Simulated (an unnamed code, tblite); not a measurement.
# Al₃GaSb₄ with GFN1-xTB from a Python script

These are simulated results from tblite 0.8.0, not measurements. The cell was built from a prototype and was relaxed with r2SCAN in plane waves (unnamed code). It may be hypothetical. All runs are without spin polarisation.

Space group I-42m (No. 121), tetragonal; a = 6.167 Å, c = 12.334 Å in the conventional setting, 29.32 Å³ an atom. Al is surrounded by 4 Sb at 2.67 Å; Sb is surrounded by 1 Ga at 2.66 Å and 3 Al at 2.67–2.68 Å; Al is surrounded by 4 Sb at 2.68 Å; Ga is surrounded by 4 Sb at 2.66 Å.

tblite solves periodic systems at the zone centre alone, so the script builds a cluster of 2×2×1 conventional cells (64 atoms), which folds in a coarse mesh of k points.

The script, run.py:

```python
import json
from ase import Atoms
from ase.build import make_supercell
from ase.units import Bohr, GPa, Hartree
from tblite.interface import Calculator

atoms = Atoms(['Al', 'Sb', 'Al', 'Sb', 'Al', 'Sb', 'Ga', 'Sb'],
              cell=[[-3.0836769, 3.0836769, 6.16712523], [3.0836769, -3.0836769, 6.16712523], [3.0836769, 3.0836769, -6.16712523]],
              scaled_positions=[[0.75, 0.25, 0.5], [0.124312657, 0.626212748, 0.0], [0.5, 0.5, 0.0], [0.875687343, 0.875687343, 0.501900091], [0.25, 0.75, 0.5], [0.626212748, 0.124312657, 0.0], [0.0, 0.0, 0.0], [0.373787252, 0.373787252, 0.498099909]],
              pbc=True)
cluster = make_supercell(atoms, [[0, 2, 2], [2, 0, 2], [1, 1, 0]])
calc = Calculator('GFN1-xTB', cluster.numbers, cluster.positions / Bohr, lattice=cluster.cell[:] / Bohr, periodic=cluster.pbc)
calc.set('temperature', 0.02 / Hartree)
calc.set('max-iter', 150)
res = calc.singlepoint()
levels = res.get('orbital-energies') * Hartree
nv = round(res.get('orbital-occupations').sum() / 2)
cells = len(cluster) // len(atoms)
out = {'energy_per_cell': res.get('energy') * Hartree / cells, 'homo': levels[nv - 1], 'lumo': levels[nv],
       'stress': (-res.get('virial') * Hartree / cluster.get_volume() / GPa).tolist(), 'charges': res.get('charges')[:len(atoms)].tolist(), 'electrons': 2 * nv / cells}
json.dump(out, open('results.json', 'w'))
for key, value in out.items():
    print(key, value)
```

Command: `python run.py`.

What it printed:

```
------------------------------------------------------------
  cycle        total energy    energy error   density error
------------------------------------------------------------
      1     -122.9143228605  -1.2285074E+02   4.1319769E-01
      2     -122.3643311862   5.4999167E-01   3.2805225E-01
      3     -124.4624545529  -2.0981234E+00   1.5421198E-01
      4     -124.5268675989  -6.4413046E-02   1.7068196E-02
      5     -124.5293976438  -2.5300449E-03   2.0785911E-03
      6     -124.5294800268  -8.2383010E-05   1.6268422E-03
      7     -124.5296258584  -1.4583158E-04   1.1698382E-03
      8     -124.5296517151  -2.5856710E-05   6.6228982E-04
      9     -124.5296699352  -1.8220046E-05   9.5323345E-05
     10     -124.5296703623  -4.2715071E-07   6.1897639E-05
     11     -124.5296704448  -8.2470493E-08   1.6349990E-05
------------------------------------------------------------

energy_per_cell -423.5781167450114
homo -7.035146729101924
lumo -7.035146724785479
stress [[-4.426959020408672, -2.8662402259950153e-07, -9.65019323885928e-07], [-2.866240225060475e-07, -4.4269590204106075, -9.650187647269433e-07], [-9.650193241899316e-07, -9.650187644921244e-07, -4.459321580388163]]
charges [-0.19255301550155507, 0.13944921656282128, -0.20737742470132808, 0.13944108947591172, -0.19255301550052323, 0.13944921656072462, 0.03466970932349325, 0.13947153029026116]
electrons 32.0
```

The cycle table is in hartree for the whole cluster, and the lines after it are in eV (the energy for one cell). The printed stress is in GPa and positive in compression, and the pressure is its mean diagonal.

GFN1-xTB gives no gap at the points read. On the same cell, plane-wave PBE (unnamed code, 6×6×6 k points and the special points) gives a gap of 0.81 eV and r2SCAN a gap of 1.13 eV; on shared hosts these took about 38 and 75 core-seconds on the 8-atom cell. Spin-orbit coupling, left out in all these runs, can cut or reorder the gap by tenths of an eV, up to about 1 eV with Pb or Bi. This method closes a gap that PBE finds, a failure in kind.

The same script was run on cells scaled at fixed shape and fractional coordinates:

```json
{"volume (Å³/atom)": "25.80", "energy (meV/atom)": "-23.0", "pressure (GPa, positive in compression)": "3.54", "gap (eV)": "0.00"}
{"volume (Å³/atom)": "27.56", "energy (meV/atom)": "-33.1", "pressure (GPa, positive in compression)": "-1.34", "gap (eV)": "0.00"}
{"volume (Å³/atom)": "29.32", "energy (meV/atom)": "0.0", "pressure (GPa, positive in compression)": "-4.44", "gap (eV)": "0.00"}
{"volume (Å³/atom)": "31.08", "energy (meV/atom)": "60.4", "pressure (GPa, positive in compression)": "-6.44", "gap (eV)": "0.00"}
{"volume (Å³/atom)": "32.84", "energy (meV/atom)": "138.4", "pressure (GPa, positive in compression)": "-7.68", "gap (eV)": "0.00"}
```

A Birch-Murnaghan fit puts the minimum at 27.00 Å³/atom, 7.9 % below the given cell, with a bulk modulus of 68 GPa at fixed shape.

xTB was fitted mostly to molecules, and a small cluster samples few k points, so gaps, pressures and kinks along a curve can be far from a solid's.

Spin-orbit coupling is left out, which matters wherever the heavy atoms make up the band edges.
